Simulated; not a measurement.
The calculation used an electronic-structure code, DFT PBE, scalar-relativistic, plane waves, PAW. Settings: cutoff 420 eV, Γ-centred meshes spaced at most about 0.3 Å⁻¹, and about 0.25 Å⁻¹ or finer for metals (2π included), Gaussian smearing. No spin polarisation.

Temperature and zero-point effects are left out.

Two forms of Y3Mg2I2 were relaxed alike.

A.

Space group P-3m1 (No. 164). a = 4.754 Å, b = 4.754 Å, c = 10.968 Å, α = 90.00°, β = 90.00°, γ = 120.00°
| atom | site | symmetry | x | y | z |
| --- | --- | --- | --- | --- | --- |
| Y | 2c | 3m. | 0.0000 | 0.0000 | 0.8308 |
| Y | 1b | -3m. | 0.0000 | 0.0000 | 0.5000 |
| Mg | 2d | 3m. | 0.3333 | 0.6667 | 0.9891 |
| I | 2d | 3m. | 0.3333 | 0.6667 | 0.3518 |

B.

Space group P6/mmm (No. 191). a = 5.575 Å, b = 5.575 Å, c = 10.190 Å, α = 90.00°, β = 90.00°, γ = 120.00°
```tsv
atom	site	symmetry	x	y	z
Y	2e	6mm	0.0000	0.0000	0.3487
Y	1a	6/mmm	0.0000	0.0000	0.0000
Mg	2d	-6m2	0.3333	0.6667	0.5000
I	2c	-6m2	0.3333	0.6667	0.0000
```

Question: Which would you expect to be lower, and how large is the difference?

Answer: A is lower, by 0.34 eV/atom. A has space group P-3m1 (No. 164), 30.7 Å³/atom and no gap on its mesh; B has space group P6/mmm (No. 191), 39.2 Å³/atom and no gap. Counting Mg or Y atoms around I (for each partner element, those within 1.25 times its shortest distance or 1.15 times the sum of covalent radii, where it is the nearest in units of that sum or under 1.3), A has I 6 and B has I 3. The denser one is the lower, and pressure would at first widen the difference. Origin: A, invented, then shaken at random and relaxed again; B, invented. Shaken at random and relaxed again, B falls into A, 0.34 eV/atom lower, so it is a saddle point or a shallow minimum.

Spin–orbit coupling, which can matter for I, is left out. In P-3m1, P6/mmm an odd number of electrons in the primitive cell allows no gap without spin; a larger cell or a magnetic state could open one. A magnetic state wasn't ruled out in cells without spin, among them P-3m1, P6/mmm. Cells without such a test can be saddle points.
